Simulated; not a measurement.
## Structure optimisation: niobium, beta-Sn type

Theory: DFT, PBE, plane waves (420 eV) with PAW, scalar-relativistic.

k-point mesh 13×13×9, Fermi-Dirac smearing 0.05 eV, starting moments 1.00 ×2 μB. Cell and atoms relax.

Starting structure:

```yaml
crystal:
  lattice:
    - [-2.5855055049, 2.5855055049, 1.4116860057]
    - [2.5855055049, -2.5855055049, 1.4116860057]
    - [2.5855055049, 2.5855055049, -1.4116860057]
  atoms:
    - { symbol: Nb, position: [0.0, 0.0, 0.0], spin: 1.0 }
    - { symbol: Nb, position: [0.75, 0.25, 0.5], spin: 1.0 }
hamiltonian:
  xc: pbe
  pseudopotentials:
    kind: paw
    paw:
      Nb: "pseudopotentials/Nb.paw"
basis:
  ecutwfc: 420
  fft_grid_basis: typed
kpoints:
  mp_grid: { grid: [13, 13, 9], shift: [0, 0, 0] }
magnetization:
  spin_polarized: true
scf:
  occupations: { method: fermi_dirac, width: 0.05 }
relax:
  max_steps: 60
  f_tol: 0.01
  cell: {}
```

**Question.** What cell does the relaxation end in?

**Answer.** Fddd with a = 2.759 Å, b = 5.415 Å, c = 9.887 Å; 18.47 Å³ per atom against 18.87 at the start (-2.2 %).

The cell has left the beta-Sn structure type; it ends in Fddd.

**Question.** How much energy does the relaxation gain?

**Answer.** 455.4 meV per atom.

The k-point mesh keeps fewer symmetry operations than the starting structure has, so the cell can leave it.

**Question.** Which magnetic state does it end in?

**Answer.** non-magnetic.

A run of the PBE relaxation behind this (2 atoms in its input) took 3.5 min on 2 threads of Intel Xeon 6975P-C (Granite Rapids), with a peak memory of 0.72 GiB. Launch command: `dft run input.yaml --threads 2 --pin off --max-ram 6144MiB --backend cpu --events-out ev --progress --plain --runs-dir out`. The host was shared, so the time is rough. The program was a development build.
